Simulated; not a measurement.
Band structure of YbH₂

```yaml
crystal:
  lattice:
    - [3.57111, 0.00000, 0.00000]
    - [-1.78555, 3.09267, 0.00000]
    - [0.00000, 0.00000, 3.93222]
  atoms:
    - { symbol: Yb, position: [0.00000, 0.00000, 0.00000] }
    - { symbol: H, position: [0.33333, 0.66667, 0.23020] }
    - { symbol: H, position: [0.66667, 0.33333, 0.76980] }
```

Atoms are numbered in the order listed.

The cell was built from the CdI2 type and relaxed in the same program, and has space group P-3m1; it needn't be a known or the stable phase.

Where the f shell is localised, expect the real compound to differ from this run without U.

No spin–orbit coupling, which matters for the heavy atoms here.

Method: DFT, PBE, all-electron LAPW, scalar-relativistic.

The runs use a Γ-centred 11×11×6 k mesh, Fermi–Dirac smearing of 0.05 eV, basis error target 1 meV/atom, no spin polarisation.

Points in fractions of the reciprocal vectors of this cell: Γ (0, 0, 0), M (0.5, 0, 0), K (0.333, 0.333, 0), A (0, 0, 0.5), L (0.5, 0, 0.5), H (0.333, 0.333, 0.5). The path joins them by straight lines in the order Γ–M–K–Γ–A–L–H–A–L; legs that retrace an earlier one aren't tabulated. Energies are in eV from the Fermi level.

**Question.** List the levels at K between -14 and 2.5 eV.

**Answer.** -3.98 (×2), -0.47, -0.40 (×2), -0.33 (×3), -0.30, 0.45.

**Question.** List the levels at L between -14 and 2.5 eV.

**Answer.** -4.77, -3.01, -0.47, -0.41, -0.40, -0.36, -0.33, -0.31, -0.30, -0.21.

**Question.** List the levels at H between -14 and 2.5 eV.

**Answer.** -3.86 (×2), -0.43, -0.39 (×2), -0.37, -0.31, -0.28 (×2), 0.97 (×2).

**Question.** What is the band gap?

**Answer.** None at this level of theory (metallic, semimetallic, or a small gap that the functional closes).

Run time: the run behind this (3 atoms in its input) took 21 s of wall time on one thread (processor not recorded). The program was a development build.
